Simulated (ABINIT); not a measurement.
Runs of ABINIT 10.8.3 (patched build) on CeO. It takes space group F-43m (No. 216, cubic). Conventional cell: a = 5.266 Å, b = 5.266 Å, c = 5.266 Å, α = 90.00°, β = 90.00°, γ = 90.00°. Around Ce (site symmetry -43m) lie 4 O at 2.28 Å. O (site symmetry -43m) has 4 Ce at 2.28 Å as nearest neighbours. The cell comes from a database or a generator and needn't be the stable form of this composition.

```tsv
level	U	cutoff (eV)	fine-grid cutoff	gap on the mesh (eV)	pressure (GPa)	moment (μB)
PBE+U	Ce f U = 8 eV	435	870.764 eV	none	27.2	1.86
r2SCAN+U	Ce f U = 1 eV	463	925.187 eV	none	(c)	(a)
LDA+U	Ce f U = 8 eV	435	870.764 eV	none	18.0	(b)
r2SCAN+U	Ce f U = 7 eV	463	925.187 eV	none	27.7	1.88
```

Alike in all rows: task single point; potentials or basis unnamed-code PAW PBE default generated set, frozen core; spin collinear, ferromagnetic start; cell as given; k mesh 6 × 6 × 6; smearing gaussian 0.05 eV.

Question: Estimate the missing entries.

Answer: (a) 1.92; (b) 1.11; (c) 16.1.

Caveats: the magnetic or orbital state may not be the lowest; spin-orbit coupling is left out, which moves the levels of the heavy elements; the atomic spheres overlap; the PAW data sets were made with another functional, which shifts forces and pressure a little (some runs).

A k mesh can miss the band edges, and the runs leave out spin-orbit coupling on Ce.

A gap of «none» marks a metal or a gap under the smearing width.

Wall times with 2 atoms in the input: LDA+U single point, 30 s; PBE+U single point, 65 s; r2SCAN+U single point (2 runs), 4.1 to 4.3 min each. They ran on one thread of Arm Neoverse V2. Launch command: `abinit run.abi > log 2>&1`. Each time covers all that its run computed. The hosts were shared, so the times are rough.
